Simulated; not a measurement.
Input

```yaml
crystal:
  lattice:
    - [4.2609846073, 0.0, 0.0]
    - [-2.1304923037, 3.6901209151, 0.0]
    - [0.0, 0.0, 2.2991025282]
  atoms:
    - { symbol: Cr, position: [0.0, 1.0, 0.0] }
    - { symbol: Cr, position: [0.3333333333, 0.6666666667, 0.5] }
    - { symbol: Cr, position: [0.6666666667, 0.3333333333, 0.5] }
hamiltonian:
  xc: r2scan
  pseudopotentials:
    kind: paw
    paw:
      Cr: "pseudopotentials/Cr.paw"
basis:
  ecutwfc: 500
  fft_grid_basis: typed
kpoints:
  mp_grid: { grid: [10, 10, 15], shift: [0, 0, 0] }
magnetization:
  spin_polarized: false
scf:
  occupations: { method: fermi_dirac, width: 0.1 }
  lower_state_search: "off"
output:
  stress: true
```

and its output:

```
Engine: dft, x86_64-unknown-linux-gnu
Pseudopotentials: kind: paw
Pseudopotential: Cr, paw, valence charge 14, recommended cutoff 500 eV (meta_gga) 
Functional definition: r2SCAN
  parameter k0 = 0.174
  parameter k1 = 0.065
  parameter a1 = 4.9479
  exchange = r2scan_x(k0 = k0, k1 = k1, a1 = a1)
  correlation = r2scan_c
Crystal: 3 atoms, lattice volume = 36.150 Å³
Basis set: ecut = 500 eV, 915 PW (Γ), exchange–correlation on 128×128×72 points (64 copies of the dense FFT grid, shifted against one another)
Bands: 26, of which v1, the nominal top of the filled ones, is band 21 counted from 1 (20 counted from 0)
Symmetry: 24 space group operations
Space group: P6/mmm (ITA 191), of the structure as read, at distance tolerance 3.3e-5 Å
k-points: 112 of 1500
Non-local potential: Cr, projectors of the file, l = 0: 3, l = 1: 2, l = 2: 3, l = 3: 1
PAW form: soft (Blöchl's): semilocal exchange-correlation on the pseudo side does not see the compensation charge
PAW frozen core: Cr, regenerated for the run's functional (the file was generated under x = pbe(κ = 0.804, μ = 0.2195149727645171), c = pbe(β = 0.06672455060314922))
PAW one-centre angular grid: Cr, 590 points (default); XC on 160 Gauss nodes
Initial density: superposition of atomic densities (neutral atoms: chi_scale 0, normalization atom), corrected by the library's trained network
Initial wavefunctions: pseudopotential atomic-orbital guess
Functional: x = r2scan, c = r2scan; τ floored in thin density (d = 2e-4 eV/Å³)
SCF iter   1: F=-10146.010260 eV  HF=-10146.210393 eV  |F-HF|=2.00e-1  |Δ(HF+E_count)|=         —  Δρ=2.22e-2  dr2=2.21e-1  dr2_τ=3.01e-2  ethr=1.77e-3  ⟨swp⟩=3.6  Hψ=9435  notcnv=0
SCF iter   2: F=-10144.950538 eV  HF=-10146.266043 eV  |F-HF|=1.32e0  |Δ(HF+E_count)|=   5.56e-2  Δρ=5.25e-2  dr2=1.36e0  dr2_τ=3.50e-2  ethr=5.25e-4  ⟨swp⟩=2.1  Hψ=5672  notcnv=0  recentre
SCF iter   3: F=-10146.056785 eV  HF=-10146.209837 eV  |F-HF|=1.53e-1  |Δ(HF+E_count)|=   5.62e-2  Δρ=1.84e-2  dr2=1.67e-1  dr2_τ=3.78e-3  ethr=5.25e-4  ⟨swp⟩=2.5  Hψ=5350  notcnv=0
SCF iter   4: F=-10146.204818 eV  HF=-10146.203460 eV  |F-HF|=1.36e-3  |Δ(HF+E_count)|=   6.38e-3  Δρ=4.55e-3  dr2=2.05e-3  dr2_τ=6.36e-4  ethr=3.98e-4  ⟨swp⟩=2.0  Hψ=4290  notcnv=0
SCF iter   5: F=-10146.205615 eV  HF=-10146.205743 eV  |F-HF|=1.28e-4  |Δ(HF+E_count)|=   2.28e-3  Δρ=1.04e-3  dr2=3.14e-4  dr2_τ=2.38e-5  ethr=4.87e-6  ⟨swp⟩=2.5  Hψ=5791  notcnv=0
SCF iter   6: F=-10146.205816 eV  HF=-10146.205823 eV  |F-HF|=6.95e-6  |Δ(HF+E_count)|=   8.04e-5  Δρ=2.74e-4  dr2=2.17e-5  dr2_τ=9.79e-7  ethr=7.48e-7  ⟨swp⟩=1.9  Hψ=3805  notcnv=0
SCF iter   7: F=-10146.205803 eV  HF=-10146.205812 eV  |F-HF|=8.11e-6  |Δ(HF+E_count)|=   1.17e-5  Δρ=1.30e-4  dr2=8.84e-6  dr2_τ=2.85e-7  ethr=5.17e-8  ⟨swp⟩=2.6  Hψ=4968  notcnv=0
SCF iter   8: F=-10146.205811 eV  HF=-10146.205811 eV  |F-HF|=3.96e-7  |Δ(HF+E_count)|=   2.55e-7  Δρ=2.78e-5  dr2=4.41e-7  dr2_τ=8.83e-9  ethr=2.10e-8  ⟨swp⟩=1.6  Hψ=3064  notcnv=0
SCF iter   9: F=-10146.205811 eV  HF=-10146.205811 eV  |F-HF|=2.95e-8  |Δ(HF+E_count)|=   1.08e-8  Δρ=8.18e-6  dr2=3.28e-8  dr2_τ=6.19e-10  ethr=2.38e-10  ⟨swp⟩=3.0  Hψ=8022  notcnv=0
SCF 1 converged in 9 iterations: F = -10146.205811 eV  dr2 = 3.28e-8
SCF converged after 9 iterations
Free energy (F): -10146.205811 eV
Harris-Foulkes:  -10146.205811 eV  (|F-HF|=2.95e-8)
Internal energy: -10146.056340 eV  (E = F + TS)
E sigma→0 (E₀):  -10146.131076 eV
Entropy (-TS):   -0.149471 eV (-49.824 meV/atom)
Fermi energy:    18.377846 eV
--- Per-component energies (eV) ---
  E_band       = -519.667316
  E_kinetic    = 1030.060064
  E_local      = -3670.276967  (includes V_loc(G=0)·N_el)
  E_nonlocal   = 237.720680
  E_hartree    = 1593.734931
  E_xc         = -412.641358
  E_vxc        = -600.530307  (∫ρ·V_xc dr)
  E_paw        = -3607.667382  (= ΣΔE_a)
  E_vpaw       = -742.064460  (= ΣTr[D̂ρ^β])
  E_aug_tail   = 0.000692  (compensation charges beyond the density's cutoff)
  E_vtau       = 37.951618  (kinetic-family band-sum trace: ∫τ·v_τ [+ j·A + Jᵃ·Aᵃ] dr)
  E_ewald      = -5316.170018
  E_core_change = -0.816982  (= ΣΔE_core)
  E_smearing   = -0.149471  (= −TS)
  E_closure    = 0.000000  (closes the sum)
  Σ components = -10146.205811   (vs F -10146.205811, Δ=0.00e0)
--- Stress (GPa, compression-positive) ---
       -9.243664       0.000000       0.000000
        0.000000      -9.243664       0.000000
        0.000000       0.000000      -8.875625
  P = ⅓ Tr σ = -9.1210 GPa (-91.210 kbar)
```

Launched by

```sh
dft run input.yaml --threads 1 --pin off --max-ram 3584MiB --backend cpu --events-out ev --progress --plain --runs-dir out
```

On 1 thread of Intel(R) Xeon(R) Platinum 8259CL CPU @ 2.50GHz (Skylake/Cascade Lake) (shared host) this took about 20 s of wall time and 20 s of CPU time.
